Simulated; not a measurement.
# Relaxing an invented Y₂Hf₂F structure

The calculation used DFT PBE, scalar-relativistic, plane waves, PAW. Cutoff 420 eV, Gaussian smearing, Γ-centred meshes. Cell and atoms relax first on a coarse mesh, the cell is then made exact in the group found at 0.06 to 0.08 Å, and last on a converged mesh; the steps can't lower the symmetry of their start. No spin polarisation.

This trial cell of Y₂Hf₂F was written down by chemical analogy (P-3m1, No. 164). Its size is a guess.

```cif
data_structure
_symmetry_space_group_name_H-M 'P-3m1'
_symmetry_Int_Tables_number 164
_cell_length_a 3.3500
_cell_length_b 3.3500
_cell_length_c 9.6200
_cell_angle_alpha 90.000
_cell_angle_beta 90.000
_cell_angle_gamma 120.000
_cell_volume 93.50
loop_
_atom_site_label
_atom_site_type_symbol
_atom_site_symmetry_multiplicity
_atom_site_Wyckoff_symbol
_atom_site_fract_x
_atom_site_fract_y
_atom_site_fract_z
_atom_site_occupancy
Y1 Y 2 d 0.33333 0.66667 0.13000 1
Hf1 Hf 2 d 0.66667 0.33333 0.38500 1
F1 F 1 a 0.00000 0.00000 0.00000 1
```

Energies over the elements count from the elements' standard structures at the same level (F₂ as a molecule), with no fitted energy shifts.

**Question.** Describe the relaxed structure.

**Answer.** The symmetry stays P-3m1 (No. 164). The volume per atom grows by 19.1 %, from 18.7 to 22.3 Å³. The shortest distance goes from 2.30 Å (Y–F) to 2.63 Å (Y–F). The ratio c/a of the conventional cell changes by a factor of 1.13. Conventional cell: a = 3.413 Å, c = 11.040 Å. Y is surrounded by 3 F at 2.63 Å, 3 Hf at 3.23 Å, 6 Y at 3.41 Å and 3 Y at 4.01 Å; around Hf lie 3 Hf at 3.13 Å, 3 Y at 3.23 Å and 6 Hf at 3.41 Å; around F lie 6 Y at 2.63 Å.

```
Y Hf F
1.0
     3.41291    0.00000    0.00000
    -1.70645    2.95566    0.00000
     0.00000    0.00000   11.03991
Y Hf F
2 2 1
Direct
  0.33333 0.66667 0.15800
  0.66667 0.33333 0.84200
  0.66667 0.33333 0.38961
  0.33333 0.66667 0.61039
  0.00000 0.00000 0.00000
```

**Question.** How does it come out in energy, and is it a metal?

**Answer.** The energy over the elements is −0.84 eV/atom and the gap on the 12×12×4 mesh of the 5-atom cell is 0 eV (a metal).

The last run used Gaussian smearing of 0.10 eV. These runs have no spin–orbit coupling, which can matter for Hf. The cell is a metal run without spin; a magnetic state may lie lower. A structure relaxed within its symmetry needn't be a true minimum. Another cell of the same search, in Amm2, lies 25 meV/atom lower, so this cell isn't the stable form at this level.

Run times: 3 of the runs behind this (PBE cell relaxation; inputs of 5 atoms) took 45 s to 6.7 min of wall time each, on one thread of Intel Xeon Platinum 8259CL (Skylake/Cascade Lake). Launch command: `dft run input.yaml --threads 1 --pin off --max-ram 2560MiB --backend cpu --events-out ev --progress --plain --runs-dir out`. The hosts were shared, so the times are rough. The program was a development build.
